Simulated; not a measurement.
## What moves the pressure of YbS?

```yaml
crystal:
  lattice:
    - [0.00000, 2.79035, 2.79035]
    - [2.79035, 0.00000, 2.79035]
    - [2.79035, 2.79035, 0.00000]
  atoms:
    - { symbol: Yb, position: [0.00000, 0.00000, 0.00000] }
    - { symbol: S, position: [0.50000, 0.50000, 0.50000] }
```

Atom numbers follow the list: Yb1, S2.

The structure comes from a relaxation in the same program, started in the rocksalt type, and has space group Fm-3m. Whether it is a known phase or the ground state wasn't checked.

Semilocal functionals without a Hubbard term describe localised f shells poorly; where the shell is localised, the real material differs.

These are results of DFT, PBE, all-electron LAPW, scalar-relativistic, not measurements.

Settings: a Γ-centred 13×13×13 k mesh, Fermi–Dirac smearing of 0.08 eV, basis error target 1 meV/atom, no spin polarisation.

Spin–orbit coupling is off unless a change turns it on.

In this reference run the pressure is 0.1 GPa (positive in compression). Each change below is made alone, on the same k mesh, with fractional coordinates held unless an atom is moved; x, y and z are the Cartesian axes.

Problem. One change shifts the pressure by +0.5 GPa. Which?
A. volume scaled by 0.975
B. volume scaled by 1.025
C. atom 2 (S) moved by (0.0849, 0.0849, 0.0000) Å
D. xy engineering shear strain of +1 %

Solution. C. The others give: xy engineering shear strain of +1 %, 0.0 GPa; volume scaled by 1.025, -1.4 GPa; volume scaled by 0.975, +1.7 GPa.

Cost: 5 timed runs behind this (inputs of 2 atoms) took 38 s to 4.7 min of wall time each (median 60 s), on one thread of Arm Neoverse V1 (where recorded). Some hosts were shared with other jobs. The program was a development build.
